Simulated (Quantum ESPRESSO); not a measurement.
TiSe:

```
Ti Se
1.0
     4.38403    0.00000    0.00000
    -2.19202    3.79668    0.00000
     0.00000    0.00000    7.18003
Ti Se
2 2
Direct
  0.66667 0.33333 0.00000
  0.33333 0.66667 0.50000
  0.66667 0.33333 0.62520
  0.33333 0.66667 0.12520
```

The cell comes from a database or a generator and needn't be the stable form of this composition.

Base run:

- Program: Quantum ESPRESSO 7.5
- Functional: PW91
- Potentials or basis: SPMS 1.0 PBE
- Cutoff: 952 eV
- Density cutoff: 3810 eV
- k mesh: 5 × 5 × 3
- Occupations: gaussian, width 0.05 eV
- Spin: collinear spin, antiferromagnetic start
- Starting moments: [2.0, -2.0, 0.0, 0.0] μB
- Hubbard terms: Ti d U = 6 eV

Its results: band gap on the k mesh 2.66 eV, indirect (least direct gap 2.92 eV); pressure 2.3 GPa; net moment 0.00 μB per cell; site moments Ti +1.65, -1.65; Se +0.02, -0.02 μB; largest force 0.072 eV/Å.

Q: The run is repeated on the same cell with these changes: functional from PW91 to LDA. What comes out?

A: Band gap on the k mesh 2.27 eV, indirect (least direct gap 2.64 eV); pressure -1.7 GPa; net moment 0.00 μB per cell; site moments Ti +1.63, -1.63; Se +0.01, -0.01 μB; largest force 0.078 eV/Å.

LDA binds more tightly than PW91, so the same cell stands under less pressure.

Caveats: the potentials were made for another functional, which shifts forces and pressure; an odd mesh through Γ misses points on the zone boundary, where band edges often lie.

Wall times with 4 atoms in the input: PW91+U single point, 3.1 min; LDA+U single point, 3.3 min. They ran on 2 MPI ranks of Arm Neoverse N1. Each time covers all that its run computed. The hosts were shared with other jobs.
